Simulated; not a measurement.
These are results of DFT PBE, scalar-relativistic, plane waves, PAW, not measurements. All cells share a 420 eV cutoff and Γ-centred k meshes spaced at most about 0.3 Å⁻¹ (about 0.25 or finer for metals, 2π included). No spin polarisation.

Temperature and zero-point effects are left out.

Two relaxed structures of SiC4:

1.

```
Si C
1.0
     2.46991    0.00000    0.00000
    -1.23495    2.13900    0.00000
     0.00000    0.00000   26.71631
Si C
2 8
Direct
  0.33333 0.66667 0.75000
  0.66667 0.33333 0.25000
  0.33333 0.66667 0.91763
  0.33333 0.66667 0.08237
  0.33333 0.66667 0.41763
  0.33333 0.66667 0.58237
  0.66667 0.33333 0.58237
  0.66667 0.33333 0.91763
  0.66667 0.33333 0.08237
  0.66667 0.33333 0.41763
```

2.

```
Si C
1.0
     5.65430    0.00000    0.00000
     0.00000    3.78683    0.00000
     0.00000    0.00000    3.91983
Si C
2 8
Direct
  0.50000 0.00000 0.50000
  0.00000 0.00000 0.00000
  0.87716 0.50000 0.50000
  0.62284 0.50000 0.00000
  0.75000 0.72552 0.75000
  0.75000 0.27448 0.25000
  0.25000 0.27448 0.25000
  0.25000 0.72552 0.75000
  0.37716 0.50000 0.00000
  0.12284 0.50000 0.50000
```

**Question.** Which form is favoured at zero pressure, and by what margin per atom?

**Answer.** Cell 1 is lower, by 0.38 eV/atom. Cell 1 has space group P6_3/mmc (No. 194), 14.1 Å³/atom and no gap on its mesh; cell 2 has space group Pmna (No. 53), 8.4 Å³/atom and a gap of 0.37 eV. Counting C atoms around Si (those within 1.25 times the shortest such distance or 1.15 times the sum of covalent radii, 1.27 where that leaves under three; the shortest distance is added where it exceeds 1.18 times the sum of covalent radii), cell 1 has Si 26 from 4.5 Å and cell 2 has Si 4. Cell 1 holds Si–Si nets (shortest 2.47 Å) and C–C nets (shortest 1.43 Å); cell 2 holds C–C nets (shortest 1.39 Å). Even the lower one lies +0.19 eV/atom against the reference forms of the elements (uncorrected), so neither is stable at this level. Both come from invented guesses.

No dispersion correction is applied, so the spacing and binding between layers, chains or molecules are poorly described (P6_3/mmc), and this can change margins and order among such cells. Kohn–Sham gaps at this level usually fall short of measured ones. Cells relaxed within their symmetry can be saddle points.
